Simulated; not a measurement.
# Mg started on a Si site in rutile SiO2, 72 atoms, charge −2

Level of theory: DFT, PBEsol, PAW, plane waves.

Command:

```sh
dft run in.yaml --threads 7 --pin off --max-ram 13300MiB --runs-dir r --events-out ev --progress --plain
```

The input less its lattice and atoms:

```yaml
crystal:
  symmetry: { detect: false }
kpoints:
  mp_grid: { grid: [1, 1, 1], shift: [0.25, 0.25, 0.25] }
hamiltonian:
  xc: pbesol
total_charge: -2
scf:
  occupations: { method: fermi_dirac, width: 0.01 }
relax:
  f_tol: 0.03
  max_steps: 80
  escape_saddle: false
  adjacent_minimum: "off"
output:
  forces: true
  eigenvalues: true
  populations: true
  charged_corrections: { epsilon: 11 }
```

Start:

```xyz
72
Lattice="8.3887 0.0000 0.0000 0.0000 8.3887 0.0000 0.0000 0.0000 8.0356" Properties=species:S:1:pos:R:3 pbc="T T T"
Si    0.0080    0.0269    8.0300
Si    0.0500    0.0135    2.6821
Si    0.0195    8.3668    5.3196
Si    0.0094    4.2125    0.0045
Si    8.3558    4.1972    2.6623
Si    8.3806    4.2117    5.3647
Si    4.2231    8.3840    8.0125
Si    4.1946    8.3458    2.6839
Si    4.1971    8.3718    5.4079
Si    4.1900    4.2100    8.0195
Si    4.1798    4.1918    5.3431
Si    2.0711    2.1084    1.3297
Si    2.1351    2.1048    4.0068
Si    2.0732    2.0622    6.6936
Si    2.0652    6.2964    1.3211
Si    2.1315    6.2659    4.0193
Si    2.1105    6.3053    6.7077
Si    6.2830    2.0953    1.3407
Si    6.2891    2.0889    4.0237
Si    6.3212    2.0696    6.6896
Si    6.2852    6.3041    1.3237
Si    6.2978    6.3246    4.0553
Si    6.3111    6.2797    6.6804
Mg    4.1709    4.1615    2.6767
O     1.2894    1.2556    8.0207
O     1.3221    1.2587    2.6737
O     1.2983    1.2717    5.3437
O     1.3140    5.4608    8.0297
O     1.2926    5.5121    2.6705
O     1.2816    5.4694    5.3204
O     5.5003    1.2774    0.0265
O     5.4848    1.3029    2.6781
O     5.4370    1.2694    5.3146
O     5.4908    5.4459    8.0323
O     5.4656    5.5005    2.6469
O     5.4758    5.4447    5.3517
O     2.9063    2.9095    8.0154
O     2.9151    2.9037    2.6541
O     2.8729    2.9149    5.3613
O     2.9175    7.1238    0.0309
O     2.9137    7.0897    2.6641
O     2.9120    7.1010    5.3771
O     7.1420    2.8855    8.0317
O     7.1233    2.9183    2.6763
O     7.0841    2.9021    5.3144
O     7.0765    7.0890    8.0159
O     7.1107    7.1151    2.6535
O     7.1180    7.1225    5.3465
O     0.7959    3.3938    1.3535
O     0.8104    3.3641    4.0524
O     0.8265    3.3514    6.6951
O     0.8369    7.5526    1.3420
O     0.8113    7.5843    4.0390
O     0.8096    7.5844    6.6698
O     5.0135    3.3744    1.3322
O     4.9973    3.3943    4.0278
O     5.0149    3.3886    6.7154
O     4.9757    7.5759    1.3205
O     4.9940    7.5580    4.0005
O     5.0107    7.5514    6.7084
O     3.3827    0.8201    1.3425
O     3.3744    0.8253    4.0460
O     3.4041    0.8270    6.6994
O     3.3930    4.9897    1.3390
O     3.3773    5.0253    4.0217
O     3.3871    4.9876    6.7010
O     7.5421    0.8098    1.3425
O     7.5620    0.8178    3.9964
O     7.5891    0.8129    6.6862
O     7.5889    4.9929    1.3467
O     7.5643    4.9990    4.0467
O     7.6280    5.0009    6.7511
```

Steps:

```csv
step,energy less the first (eV),largest force component (eV/Å)
start,0.000,4.569
1,-2.624,2.652
2,-4.040,0.420
3,-4.108,0.032
4,-4.108,0.004
```

End:

```
Si Mg O
1.0
     8.38869    0.00000    0.00000
     0.00000    8.38869    0.00000
     0.00000    0.00000    8.03564
Si Mg O
23 1 48
Direct
  0.00030 0.99958 0.00017
  0.00030 0.99957 0.33305
  0.00030 0.99957 0.66592
  0.00030 0.49958 0.99925
  0.00031 0.49957 0.33305
  0.00030 0.49957 0.66684
  0.50030 0.99957 0.99925
  0.50030 0.99958 0.33305
  0.50030 0.99957 0.66684
  0.50030 0.49958 0.00199
  0.50030 0.49957 0.66411
  0.24909 0.24836 0.16806
  0.24909 0.24835 0.49805
  0.25065 0.24993 0.83306
  0.25413 0.74575 0.16419
  0.25413 0.74575 0.50190
  0.25089 0.74898 0.83305
  0.74647 0.25340 0.16420
  0.74648 0.25340 0.50190
  0.74972 0.25016 0.83305
  0.75152 0.75079 0.16805
  0.75152 0.75079 0.49803
  0.74995 0.74922 0.83304
  0.50030 0.49957 0.33305
  0.15265 0.15192 0.99946
  0.14802 0.14729 0.33304
  0.15265 0.15192 0.66661
  0.14871 0.65505 0.99691
  0.15418 0.65158 0.33304
  0.14874 0.65504 0.66917
  0.65578 0.14798 0.99691
  0.65231 0.15344 0.33304
  0.65577 0.14801 0.66917
  0.65559 0.65486 0.99942
  0.66351 0.66278 0.33303
  0.65558 0.65485 0.66665
  0.34502 0.34430 0.99945
  0.33709 0.33637 0.33306
  0.34502 0.34429 0.66667
  0.34483 0.85114 0.99692
  0.34830 0.84571 0.33305
  0.34483 0.85117 0.66918
  0.85187 0.34410 0.99692
  0.84643 0.34757 0.33305
  0.85189 0.34410 0.66918
  0.84795 0.84723 0.99948
  0.85258 0.85186 0.33305
  0.84795 0.84723 0.66663
  0.09565 0.40206 0.16566
  0.09564 0.40206 0.50043
  0.09847 0.40355 0.83305
  0.09804 0.90184 0.16537
  0.09803 0.90183 0.50073
  0.09658 0.90329 0.83305
  0.60338 0.39649 0.14884
  0.60338 0.39649 0.51726
  0.59700 0.40287 0.83305
  0.59781 0.90423 0.16566
  0.59782 0.90423 0.50043
  0.59632 0.90141 0.83304
  0.40279 0.09492 0.16566
  0.40279 0.09492 0.50043
  0.40428 0.09774 0.83305
  0.39722 0.60266 0.14884
  0.39722 0.60266 0.51726
  0.40360 0.59627 0.83305
  0.90257 0.09732 0.16537
  0.90256 0.09731 0.50073
  0.90402 0.09586 0.83305
  0.90497 0.59709 0.16566
  0.90496 0.59709 0.50043
  0.90214 0.59560 0.83304
```

The run converged.

Time: 24 s of wall time on 7 threads of a Neoverse-V2 processor, on a host shared with other runs; peak host memory 1.3 GiB.

(1) How much energy did the relaxation gain, and which atom moved most?

The one k point has no symmetry partners, which can distort the end along one axis.

## Answers

(1) 4.11 eV in 4 steps, from a start with small random displacements; atom 64 (O) moved 0.17 Å, the median atom 0.04 Å (drift of the whole cell removed).
